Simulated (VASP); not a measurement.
Here is a VASP 6.6.1 calculation.

File INCAR:

```
SYSTEM = Cu5C2
ALGO = Fast
EDIFF = 1E-6
EDIFFG = -0.01
ENCUT = 450
GGA = PE
IBRION = 2
ISIF = 2
ISMEAR = 0
IVDW = 13
LASPH = .TRUE.
LCHARG = .FALSE.
LREAL = .FALSE.
LWAVE = .FALSE.
NELM = 60
NSW = 40
PREC = Accurate
SIGMA = 0.1
```

Contents of KPOINTS:

```
k-points
0
G
  14 14 1
  0 0 0
```

The input POSCAR:

```
Cu5C2
1.0
    2.4600000000      0.0000000000      0.0000000000
    1.2300000000      2.1304224933      0.0000000000
    0.0000000000      0.0000000000     30.0000000000
Cu C
5 2
Direct
    0.6666666667      0.6666666667      0.1333333333
    0.3333333333      0.3333333333      0.2029040408
    0.0000000000      0.0000000000      0.2724747482
    0.6666666667      0.6666666667      0.3420454556
    0.3333333333      0.3333333333      0.4116161631
    0.3333333333      0.3333333333      0.5182828297
    0.0000000000      0.0000000000      0.5182828297
```

Potentials or basis: VASP PAW PBE potentials, release 64 (Cu, C).

Launch:

```bash
$ cat potpaw_PBE.64/Cu/POTCAR potpaw_PBE.64/C/POTCAR > POTCAR
$ mpirun -np 1 vasp_std > vasp.out
```

Estimate the energy gained by relaxing.

0.3 meV/atom.

What does it give for the band gap on the k mesh?

None (metal or under the smearing width).

Final structure:
```
Cu C
1.0
     2.46000    0.00000    0.00000
     1.23000    2.13042    0.00000
     0.00000    0.00000   30.00000
Cu C
5 2
Direct
  0.66667 0.66667 0.13228
  0.33333 0.33333 0.20266
  0.00000 0.00000 0.27248
  0.66667 0.66667 0.34221
  0.33333 0.33333 0.41230
  0.33333 0.33333 0.51849
  0.00000 0.00000 0.51852
```

Run time: the PBE+D4 relaxation behind this (7 atoms in its input) needed 16 min of wall time on one MPI rank of Intel Xeon Platinum 8488C (Sapphire Rapids). The host was shared, so the time is rough.
